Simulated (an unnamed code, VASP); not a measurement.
# H20C59 (graphene armchair nanoribbon, H-capped) in two plane-wave programs

Aim: how closely do two programs agree when they are given the same cell, functional and k mesh? Of the first pair: The structure shown is the start of the unnamed-code relaxation below; VASP solves that cell, so the two are compared at the walk's first step.

Main program and level: unnamed code; plane waves, with VASP 6.6.1 beside it; RPBE with D3(BJ).

### Step 1. The starting structure

The cell holds 79 atoms: 59 C and 20 H. Cell: a = 21.304 Å, b = 18.038 Å, c = 10.000 Å, α = 90.0°, β = 90.0°, γ = 90.0°. It derives from C (graphene). As first built, before any earlier steps moved the atoms or strained the cell (in the runner's words): graphene (a = 2.46 A), rectangular cell with x along the armchair direction; strip 8 A wide, 5 periods, edges capped with H; minimised with a classical potential. Vacuum lies along b and c. The structure's axis is a. Nearest the centre at fractional (0.068, 0.330, 0.500): H60 at 1.08 Å, C2 at 1.38 Å, C1 at 1.41 Å, H61 at 2.12 Å, C3 at 2.42 Å, C5 at 2.44 Å, C51 at 2.48 Å, H77 at 2.55 Å.

### Step 2. The unnamed code: relaxation, RPBE with D3(BJ)

The unnamed code runs on its default PAW (the set named soft_2) files.

The two programs are compared at the cell with which this relaxation starts, whose forces are those of its first step.

Contents of input.yaml:

```yaml
crystal:
  lattice:
    - [21.30422, 0.0, 0.0]
    - [0.0, 18.03794, 0.0]
    - [0.0, 0.0, 10.0]
  atoms:
    - { symbol: C, position: [0.03384, 0.39715, 0.5] }
    - { symbol: C, position: [0.13227, 0.33023, 0.5], spin: -0.6 }
    - { symbol: C, position: [0.16616, 0.39715, 0.5] }
    - { symbol: C, position: [0.03334, 0.53457, 0.5] }
    - { symbol: C, position: [0.06666, 0.46543, 0.5] }
    - { symbol: C, position: [0.13334, 0.46543, 0.5] }
    - { symbol: C, position: [0.16666, 0.53457, 0.5] }
    - { symbol: C, position: [0.03227, 0.66977, 0.5], spin: 0.6 }
    - { symbol: C, position: [0.06616, 0.60285, 0.5] }
    - { symbol: C, position: [0.13384, 0.60285, 0.5] }
    - { symbol: C, position: [0.16773, 0.66977, 0.5], spin: 0.6 }
    - { symbol: C, position: [0.23384, 0.39715, 0.5] }
    - { symbol: C, position: [0.26773, 0.33023, 0.5], spin: -0.6 }
    - { symbol: C, position: [0.33227, 0.33023, 0.5], spin: -0.6 }
    - { symbol: C, position: [0.36616, 0.39715, 0.5] }
    - { symbol: C, position: [0.23334, 0.53457, 0.5] }
    - { symbol: C, position: [0.26666, 0.46543, 0.5] }
    - { symbol: C, position: [0.33334, 0.46543, 0.5] }
    - { symbol: C, position: [0.36666, 0.53457, 0.5] }
    - { symbol: C, position: [0.23227, 0.66977, 0.5], spin: 0.6 }
    - { symbol: C, position: [0.26616, 0.60285, 0.5] }
    - { symbol: C, position: [0.33384, 0.60285, 0.5] }
    - { symbol: C, position: [0.36773, 0.66977, 0.5], spin: 0.6 }
    - { symbol: C, position: [0.43384, 0.39715, 0.5] }
    - { symbol: C, position: [0.46773, 0.33023, 0.5], spin: -0.6 }
    - { symbol: C, position: [0.53227, 0.33023, 0.5], spin: -0.6 }
    - { symbol: C, position: [0.56616, 0.39715, 0.5] }
    - { symbol: C, position: [0.43334, 0.53457, 0.5] }
    - { symbol: C, position: [0.46666, 0.46543, 0.5] }
    - { symbol: C, position: [0.53334, 0.46543, 0.5] }
    - { symbol: C, position: [0.56666, 0.53457, 0.5] }
    - { symbol: C, position: [0.43227, 0.66977, 0.5], spin: 0.6 }
    - { symbol: C, position: [0.46616, 0.60285, 0.5] }
    - { symbol: C, position: [0.53384, 0.60285, 0.5] }
    - { symbol: C, position: [0.56773, 0.66977, 0.5], spin: 0.6 }
    - { symbol: C, position: [0.63384, 0.39715, 0.5] }
    - { symbol: C, position: [0.66773, 0.33023, 0.5], spin: -0.6 }
    - { symbol: C, position: [0.73227, 0.33023, 0.5], spin: -0.6 }
    - { symbol: C, position: [0.76616, 0.39715, 0.5] }
    - { symbol: C, position: [0.63334, 0.53457, 0.5] }
    - { symbol: C, position: [0.66666, 0.46543, 0.5] }
    - { symbol: C, position: [0.73334, 0.46543, 0.5] }
    - { symbol: C, position: [0.76666, 0.53457, 0.5] }
    - { symbol: C, position: [0.63227, 0.66977, 0.5], spin: 0.6 }
    - { symbol: C, position: [0.66616, 0.60285, 0.5] }
    - { symbol: C, position: [0.73384, 0.60285, 0.5] }
    - { symbol: C, position: [0.76773, 0.66977, 0.5], spin: 0.6 }
    - { symbol: C, position: [0.83384, 0.39715, 0.5] }
    - { symbol: C, position: [0.86773, 0.33023, 0.5], spin: -0.6 }
    - { symbol: C, position: [0.93227, 0.33023, 0.5], spin: -0.6 }
    - { symbol: C, position: [0.96616, 0.39715, 0.5] }
    - { symbol: C, position: [0.83334, 0.53457, 0.5] }
    - { symbol: C, position: [0.86666, 0.46543, 0.5] }
    - { symbol: C, position: [0.93334, 0.46543, 0.5] }
    - { symbol: C, position: [0.96666, 0.53457, 0.5] }
    - { symbol: C, position: [0.83227, 0.66977, 0.5], spin: 0.6 }
    - { symbol: C, position: [0.86616, 0.60285, 0.5] }
    - { symbol: C, position: [0.93384, 0.60285, 0.5] }
    - { symbol: C, position: [0.96773, 0.66977, 0.5], spin: 0.6 }
    - { symbol: H, position: [0.04344, 0.27732, 0.5] }
    - { symbol: H, position: [0.15656, 0.27732, 0.5] }
    - { symbol: H, position: [0.05656, 0.72268, 0.5] }
    - { symbol: H, position: [0.14344, 0.72268, 0.5] }
    - { symbol: H, position: [0.24344, 0.27732, 0.5] }
    - { symbol: H, position: [0.35656, 0.27732, 0.5] }
    - { symbol: H, position: [0.25656, 0.72268, 0.5] }
    - { symbol: H, position: [0.34344, 0.72268, 0.5] }
    - { symbol: H, position: [0.44344, 0.27732, 0.5] }
    - { symbol: H, position: [0.55656, 0.27732, 0.5] }
    - { symbol: H, position: [0.45656, 0.72268, 0.5] }
    - { symbol: H, position: [0.54344, 0.72268, 0.5] }
    - { symbol: H, position: [0.64344, 0.27732, 0.5] }
    - { symbol: H, position: [0.75656, 0.27732, 0.5] }
    - { symbol: H, position: [0.65656, 0.72268, 0.5] }
    - { symbol: H, position: [0.74344, 0.72268, 0.5] }
    - { symbol: H, position: [0.84344, 0.27732, 0.5] }
    - { symbol: H, position: [0.95656, 0.27732, 0.5] }
    - { symbol: H, position: [0.85656, 0.72268, 0.5] }
    - { symbol: H, position: [0.94344, 0.72268, 0.5] }
magnetization:
  spin_polarized: true
kpoints:
  mp_grid: { grid: [1, 1, 1] }
hamiltonian:
  xc: rpbe
  dispersion: d3bj
scf:
  occupations: { method: gaussian, width: 0.025 }
  lower_state_search: "off"
output:
  forces: true
  eigenvalues: true
relax:
  f_tol: 0.05
  max_steps: 90
```

Started as:

```console
$ dft run input.yaml --threads 4 --pin off --max-ram 15872MiB --backend cpu --events-out ev --progress --plain --runs-dir out
```

Numbers of over 12 decimals in the logs are rounded to 6 here.

What it wrote:

```text
Engine: dft, aarch64-unknown-linux-gnu
Pseudopotentials: kind: paw
Pseudopotential: C, paw, valence charge 4, recommended cutoff 420 eV (normal), C.paw
Pseudopotential: H, paw, valence charge 1, recommended cutoff 420 eV (normal), H.paw
Functional definition: RPBE
  parameter kappa = 0.804
  parameter beta = 0.066725
  exchange = rpbe_x(kappa = kappa, mu = beta*pi^2/3)
  correlation = pbe_c(beta = beta)
Crystal: 79 atoms, lattice volume = 3842.842 Å³
Basis set: ecut = 420 eV, 75179 PW (Γ), exchange–correlation on 288×250×144 points (8 copies of the dense FFT grid, shifted against one another)
Bands: 213, of which v1, the nominal top of the filled ones, is band 128 counted from 1 (127 counted from 0)
Symmetry: 2 space group operations
Space group: Pm (ITA 6), of the structure as read, at distance tolerance 1.6e-4 Å
Magnetic group: BNS 6.18 (UNI 25), of the structure as read, at distance tolerance 1.6e-4 Å
k-points: 1
Non-local potential: C, projectors of the file, l = 0: 2, l = 1: 2, l = 2: 1
Non-local potential: H, projectors of the file, l = 0: 2, l = 1: 1
PAW form: soft (Blöchl's): semilocal exchange-correlation on the pseudo side does not see the compensation charge
PAW frozen core: C, regenerated for the run's functional, and the local potential with it (the file was generated under x = pbe(κ = 0.804, μ = 0.219515), c = pbe(β = 0.066725))
PAW one-centre angular grid: C, 110 points (default); XC on 64 Gauss nodes
PAW one-centre angular grid: H, 110 points (default); XC on 64 Gauss nodes
Starting moments: Σ|m| = 11.4 μB on 19 of 79 sites
Initial wavefunctions: pseudopotential atomic-orbital guess
Functional: x = rpbe, c = pbe(β = 0.066725)
SCF iter   1: F=—  HF=-15256.381219 eV  |F-HF|=—  |Δ(HF+E_count)|=         —  Δρ=2.84e-2 (↑2.78e-2 ↓2.84e-2)  dr2=1.23e2  dr2_m=2.01e0  M=0.000 μB ∫|m|=2.376 μB  β_m=0.30  ethr=3.10e-3  ⟨swp⟩=8.0  Hψ=2239  notcnv=0  defer=89
preconditioner: auto → Resta (q_TF=auto, 1.737 Å⁻¹)  ε∞=1.4  [insulator: Δε(μ)=0.647 eV  Ē_g=15.133 eV  σ=0.025 eV  W_gap=1.00  n_scr=330 (ndim 8)  ℏωp=9.1 eV  f_vac=0.729  D(μ)=0.00/eV (n_scr^D=0)  ε∞_Penn≈1.4  vacuum switching on, ρ_ref=1.7e-2 e/Å³]
spin=Collinear: Resta preconditioning applied to the charge; magnetization (m = ρ↑ − ρ↓) channel mixes plain (no charge-response kernel on spin).
SCF iter   2: F=—  HF=-15228.278637 eV  |F-HF|=—  |Δ(HF+E_count)|=    2.81e1  Δρ=1.98e-2 (↑1.84e-2 ↓1.98e-2)  dr2=6.23e1  dr2_m=1.42e0  M=-1.994 μB ∫|m|=3.191 μB  β_m=0.30  ethr=3.10e-3  ⟨swp⟩=3.0  Hψ=778  notcnv=0  defer=156
SCF iter   3: F=—  HF=-15224.139839 eV  |F-HF|=—  |Δ(HF+E_count)|=    4.14e0  Δρ=1.42e-2 (↑1.25e-2 ↓1.42e-2)  dr2=5.19e1  dr2_m=6.70e-1  M=0.000 μB ∫|m|=1.436 μB  β_m=0.30  ethr=3.10e-3  ⟨swp⟩=3.0  Hψ=686  notcnv=0  defer=155
SCF iter   4: F=—  HF=-15215.768841 eV  |F-HF|=—  |Δ(HF+E_count)|=    8.37e0  Δρ=6.77e-3 (↑6.52e-3 ↓6.77e-3)  dr2=8.67e0  dr2_m=3.48e-1  M=0.000 μB ∫|m|=1.286 μB  β_m=0.30  ethr=3.10e-3  ⟨swp⟩=3.0  Hψ=757  notcnv=0  defer=160
SCF iter   5: F=—  HF=-15214.603892 eV  |F-HF|=—  |Δ(HF+E_count)|=    1.16e0  Δρ=5.02e-3 (↑4.50e-3 ↓5.02e-3)  dr2=3.59e0  dr2_m=1.96e-1  M=0.000 μB ∫|m|=1.020 μB  β_m=0.30  ethr=3.10e-3  ⟨swp⟩=2.5  Hψ=506  notcnv=0  defer=155
SCF iter   6: F=—  HF=-15214.980018 eV  |F-HF|=—  |Δ(HF+E_count)|=   3.76e-1  Δρ=5.22e-3 (↑5.17e-3 ↓5.22e-3)  dr2=9.04e0  dr2_m=1.13e-1  M=0.000 μB ∫|m|=0.992 μB  β_m=0.30  ethr=1.40e-3  ⟨swp⟩=2.5  Hψ=337  notcnv=0  defer=155
SCF iter   7: F=—  HF=-15214.354206 eV  |F-HF|=—  |Δ(HF+E_count)|=   6.26e-1  Δρ=4.44e-3 (↑4.44e-3 ↓3.19e-3)  dr2=4.59e0  dr2_m=8.22e-2  M=-0.024 μB ∫|m|=1.028 μB  β_m=0.30  ethr=1.40e-3  ⟨swp⟩=2.0  Hψ=499  notcnv=0  defer=158
SCF iter   8: F=—  HF=-15214.696325 eV  |F-HF|=—  |Δ(HF+E_count)|=   3.42e-1  Δρ=3.29e-3 (↑3.29e-3 ↓3.00e-3)  dr2=2.99e0  dr2_m=3.59e-2  M=0.000 μB ∫|m|=0.617 μB  β_m=0.30  ethr=1.40e-3  ⟨swp⟩=2.0  Hψ=311  notcnv=0  defer=158
Mixer restart at iter 8: flushing history
spin-set hold released at iteration 8 (site moments contracting): the magnetisation degrees of freedom join the quasi-Newton model from the next iteration; the mixer history was flushed
SCF iter   9: F=—  HF=-15215.581181 eV  |F-HF|=—  |Δ(HF+E_count)|=   8.85e-1  Δρ=4.92e-3 (↑4.80e-3 ↓4.92e-3)  dr2=1.11e1  dr2_m=2.53e-2  M=0.000 μB ∫|m|=0.690 μB  β_m=0.18  ethr=1.17e-3  ⟨swp⟩=2.5  Hψ=559  notcnv=0  defer=156  recentre
SCF iter  10: F=—  HF=-15214.388643 eV  |F-HF|=—  |Δ(HF+E_count)|=    1.19e0  Δρ=2.45e-3 (↑2.45e-3 ↓2.39e-3)  dr2=1.87e0  dr2_m=2.34e-2  M=0.000 μB ∫|m|=0.549 μB  β_m=0.18  ethr=1.17e-3  ⟨swp⟩=2.0  Hψ=542  notcnv=0  defer=157
SCF iter  11: F=—  HF=-15214.583177 eV  |F-HF|=—  |Δ(HF+E_count)|=   1.95e-1  Δρ=4.35e-3 (↑4.11e-3 ↓4.35e-3)  dr2=7.15e0  dr2_m=2.75e-2  M=0.000 μB ∫|m|=0.735 μB  β_m=0.19  ethr=7.30e-4  ⟨swp⟩=3.0  Hψ=511  notcnv=0  defer=153  recentre
[...]
k-point 0 ↓: bands = [... 124 lower, -4.0420, -3.7745, -2.9528, -2.5658, -1.6011, -0.7009, -0.6841, -0.6323, ... 81 higher]
--- Relaxed structure (15 steps of the walk, 15 accepted, 0 SCFs on fresh bases) ---
  F+E_penalty+E_count = -15218.58965635 eV   max|allowed force component| = 1.675e-2 eV/Å
  atoms:
    - { symbol: C, position: [0.045521, 0.406725, 0.5] }
    - { symbol: C, position: [0.101091, 0.359877, 0.5] }
    - { symbol: C, position: [0.156660, 0.406737, 0.5] }
    - { symbol: C, position: [0.034656, 0.547152, 0.5] }
    - { symbol: C, position: [0.068644, 0.481529, 0.5] }
    - { symbol: C, position: [0.133535, 0.481530, 0.5] }
    - { symbol: C, position: [0.167524, 0.547154, 0.5] }
    - { symbol: C, position: [0.030372, 0.681664, 0.5] }
    - { symbol: C, position: [0.067351, 0.616390, 0.5] }
    - { symbol: C, position: [0.134831, 0.616391, 0.5] }
    - { symbol: C, position: [0.171813, 0.681665, 0.5] }
    - { symbol: C, position: [0.224925, 0.401089, 0.5] }
    - { symbol: C, position: [0.258834, 0.333494, 0.5] }
    - { symbol: C, position: [0.323990, 0.330850, 0.5] }
    - { symbol: C, position: [0.361709, 0.395626, 0.5] }
    - { symbol: C, position: [0.233838, 0.541440, 0.5] }
    - { symbol: C, position: [0.262392, 0.468721, 0.5] }
    - { symbol: C, position: [0.329679, 0.465325, 0.5] }
    - { symbol: C, position: [0.365796, 0.533058, 0.5] }
    - { symbol: C, position: [0.236209, 0.677146, 0.5] }
    - { symbol: C, position: [0.268530, 0.607762, 0.5] }
    - { symbol: C, position: [0.335587, 0.603442, 0.5] }
    - { symbol: C, position: [0.371540, 0.669042, 0.5] }
    - { symbol: C, position: [0.430387, 0.393484, 0.5] }
[...]
- { symbol: C, position: [0.836377, 0.533045, 0.5] }
    - { symbol: C, position: [0.872498, 0.465314, 0.5] }
    - { symbol: C, position: [0.939787, 0.468715, 0.5] }
    - { symbol: C, position: [0.968338, 0.541441, 0.5] }
    - { symbol: C, position: [0.830579, 0.669038, 0.5] }
    - { symbol: C, position: [0.866571, 0.603446, 0.5] }
    - { symbol: C, position: [0.933643, 0.607769, 0.5] }
    - { symbol: C, position: [0.965980, 0.677148, 0.5] }
    - { symbol: H, position: [0.047368, 0.160241, 0.5] }
    - { symbol: H, position: [0.101072, 0.299636, 0.5] }
    - { symbol: H, position: [0.052597, 0.735962, 0.5] }
    - { symbol: H, position: [0.149594, 0.735968, 0.5] }
    - { symbol: H, position: [0.232506, 0.281669, 0.5] }
    - { symbol: H, position: [0.346360, 0.276633, 0.5] }
    - { symbol: H, position: [0.262726, 0.728501, 0.5] }
    - { symbol: H, position: [0.348568, 0.722693, 0.5] }
    - { symbol: H, position: [0.440597, 0.273694, 0.5] }
    - { symbol: H, position: [0.553655, 0.271708, 0.5] }
    - { symbol: H, position: [0.461347, 0.718180, 0.5] }
    - { symbol: H, position: [0.545064, 0.716418, 0.5] }
    - { symbol: H, position: [0.648518, 0.271694, 0.5] }
    - { symbol: H, position: [0.761582, 0.273671, 0.5] }
    - { symbol: H, position: [0.657281, 0.716360, 0.5] }
    - { symbol: H, position: [0.740714, 0.718116, 0.5] }
    - { symbol: H, position: [0.855811, 0.276621, 0.5] }
    - { symbol: H, position: [0.969664, 0.281665, 0.5] }
    - { symbol: H, position: [0.853518, 0.722706, 0.5] }
    - { symbol: H, position: [0.939474, 0.728507, 0.5] }
```

Run time: 12 min. Hardware: 4 threads of Arm Neoverse V2, shared host; peak memory 4.8 GiB.

[end of part 1 of 2]

[Lines on the potential files, build, host, timing and source positions are cut from VASP's logs without a mark.]

[Logs are printed without paths, hosts, clocks, repeated set-up lines and the standing remarks that a program may print on its own settings, such as how far it seeks lower states.]

[Hosts, paths, dates, database ids (printed as entryN), source tags and the programs' standing remarks are cut or masked in the printed files.]

[VASP runs that did not converge can be left out without a line of their own.]
